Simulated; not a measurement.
**From formation energies to a reaction energy: Ga5As2N3**

These are results of an electronic-structure code, DFT PBE, scalar-relativistic, plane waves, PAW, not measurements. All cells share a 420 eV cutoff and Γ-centred k meshes spaced at most about 0.3 Å⁻¹ (about 0.25 or finer for metals, 2π included). No spin polarisation.

Formation energies are uncorrected and refer to the elements' standard structures at the same level (N₂ as a molecule).

Temperature and zero-point effects are left out. The reference form of As is held partly by dispersion forces, which this level lacks.

A trial structure of Ga5As2N3 (reached from: As and N ordered on zinc blende sites; relaxed: space group I-4m2 (No. 119), a = 3.578 Å, c = 24.686 Å) has a formation energy of -0.145 eV/atom. At its composition the lowest mixture among the elements and 4 reference phases computed alike (others may be missing) consists of these:

| phase | source | ΔE_f (eV/atom) |
| --- | --- | --- |
| GaAs (F-43m) | COD | -0.352 |
| GaN (P6_3mc) | Materials Project | -0.443 |

Question: Write the balanced decomposition and find its energy per atom, per formula unit and per mole of formula units.

Answer: Balancing Ga, As and N gives Ga5As2N3 → 2 GaAs + 3 GaN. The left side holds 10 atoms, and the products take 4/10 (GaAs) and 6/10 (GaN) of them. The mixture therefore lies at 4/10 × (-0.352) + 6/10 × (-0.443) = -0.407 eV/atom. The reaction energy is -0.407 − (-0.145) = -0.262 eV/atom. Times 10 atoms that is -2.620 eV per Ga5As2N3, and times 96.485 it is -253 kJ per mole of Ga5As2N3. Decomposition is downhill, so the trial structure is unstable against this mixture.
